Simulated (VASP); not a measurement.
# BN: relaxation with set parts of the cell free, by free to move

BN, P1 (no. 1), 4 atoms in the cell. AM05, constrained relaxation; PAW potentials N, B (PBE set).

| Free to move | Volume (Å³/atom) | Pressure in a fresh run at the final cell (GPa) | Pressure printed at the end of the relaxation (GPa) | Ionic steps, all stages | Electronic steps, all stages |
|---|---|---|---|---|---|
| atoms | 6.066 | -11.70 | -11.70 | 12 | 82 |
| atoms, shape and volume | 5.873 | 0.07 | 0.07 | 14 | 95 |
| atoms and shape at fixed volume | 6.066 | -11.72 | -11.72 | 13 | 88 |
| shape alone | 6.066 | -11.38 | -11.38 | 7 | 56 |
| shape and volume | 5.879 | 0.00 | -0.01 | 9 | 68 |
| volume alone | 5.882 | -0.01 | -0.01 | 5 | 53 |
| atoms and volume | 5.874 | 0.03 | 0.03 | 12 | 87 |
| atoms and the z components of the lattice | 6.000 | -7.79 | -7.79 | 11 | 81 |
| atoms and the x and y components of the lattice | 5.923 | -3.19 | -3.19 | 14 | 91 |
| atoms and the y and z components of the lattice | 5.914 | -2.56 | -2.56 | 13 | 86 |

Limits: the start was distorted on purpose (random strain, atoms moved at random), so the space group given is the start's and not the crystal's.

## Input of the first row

INCAR.step1:
```
PREC = Accurate
ENCUT = 550
EDIFF = 1E-6
ISMEAR = 0
SIGMA = 0.05
LREAL = F
LASPH = T
NELM = 100
ALGO = Normal
LWAVE = F
LCHARG = F
GGA = AM
IBRION = 2
NSW = 80
ISIF = 2
EDIFFG = -0.01
POTIM = 0.5
ISYM = 0
KPAR = 4
```

INCAR.step3, as INCAR.step1 but for:
```
- IBRION = 2
- NSW = 80
- EDIFFG = -0.01
- POTIM = 0.5
+ NSW = 0
```

KPOINTS:
```
k-points
0
Gamma
  8 8 4
```

POSCAR.step1:
```
BN
1.0
    2.5627660000     -0.0061490000     -0.0026370000
   -1.2867080000      2.2348760000      0.0126810000
   -0.0043650000      0.0217150000      4.2422650000
N B
2 2
Direct
    0.3474900000      0.6716260000      0.1242750000
    0.6518800000      0.3400410000      0.6255420000
    0.3290180000      0.6666040000      0.4990960000
    0.6716110000      0.3217290000      1.0010870000
```

POSCAR.step3:
```
BN
1.0
    2.5627660000     -0.0061490000     -0.0026370000
   -1.2867080000      2.2348760000      0.0126810000
   -0.0043650000      0.0217150000      4.2422650000
N B
2 2
Direct
    0.3338163597      0.6669270400      0.1251512572
    0.6660469954      0.3326790134      0.6251591722
    0.3333520737      0.6667641935      0.4998388756
    0.6667835712      0.3336297531      0.9998506950
```

Commands (each step's output is kept before the next begins):
```
cat potpaw_PBE.64/N/POTCAR potpaw_PBE.64/B/POTCAR > POTCAR
cp INCAR.step1 INCAR
cp POSCAR.step1 POSCAR
mpirun -np 4 vasp_std > vasp.out
cp CONTCAR POSCAR
mpirun -np 4 vasp_std > vasp.out
# POSCAR: the CONTCAR of the step before
cp INCAR.step3 INCAR
cp POSCAR.step3 POSCAR
mpirun -np 4 vasp_std > vasp.out
```

Changes of the last row against the first:
```
(steps 1 and 2)
- ISIF = 2
+ ISIF = 3
+ LATTICE_CONSTRAINTS = .FALSE. .TRUE. .TRUE.
```

VASP 6.6.1 took 54 s on 4 cores (AMD EPYC 9R45 (Zen 5)), a shared host.
